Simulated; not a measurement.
# Relaxing tungsten (hcp)

Theory: DFT, PBEsol, plane waves (420 eV) with PAW, scalar-relativistic. The PAW files were generated under PBE, with cores re-solved for the functional.

k-point mesh 13×13×7, Fermi-Dirac smearing 0.1 eV, no spin polarisation. Cell and atoms relax.

Starting structure:

```yaml
crystal:
  lattice:
    - [2.8194054199, 0.0, 0.0]
    - [-1.40970271, 2.4416767172, 0.0]
    - [0.0, 0.0, 4.6040890507]
  atoms:
    - { symbol: W, position: [0.3333333333, 0.6666666667, 0.25] }
    - { symbol: W, position: [0.6666666667, 0.3333333333, 0.75] }
hamiltonian:
  xc: pbesol
  pseudopotentials:
    kind: paw
    paw:
      W: "pseudopotentials/W.paw"
basis:
  ecutwfc: 420
  fft_grid_basis: typed
kpoints:
  mp_grid: { grid: [13, 13, 7], shift: [0, 0, 0] }
magnetization:
  spin_polarized: false
scf:
  occupations: { method: fermi_dirac, width: 0.1 }
relax:
  max_steps: 60
  f_tol: 0.01
  cell: {}
output:
  write_density: true
  write_potential: true
  elf: true
  volumetric_format: npy
```

Problem. What cell does the relaxation end in?

Solution. P6_3/mmc with a = 2.753 Å, c = 4.892 Å (c/a = 1.777); 16.05 Å³ per atom against 15.85 at the start (1.3 %).

Problem. How much energy does the relaxation gain?

Solution. 55.1 meV per atom.

Path of the relaxation (the plane waves are chosen anew near the end, which can shift the energy a little):

```tsv
step	E − E(final) (meV/atom)	V (Å³/atom)	P (GPa)	max force (eV/Å)
0	55.07	15.847	1.97	0.000
1	6.30	16.141	-2.31	0.000
2	0.52	16.078	-0.64	0.000
3	0.13	16.054	-0.01	0.000
4	0.00	16.054	0.00	0.000
```

Cost: the PBEsol relaxation behind this (2 atoms in its input) took 7.9 s on 2 threads of Arm Neoverse V1. The host was shared, and the program was a development build.
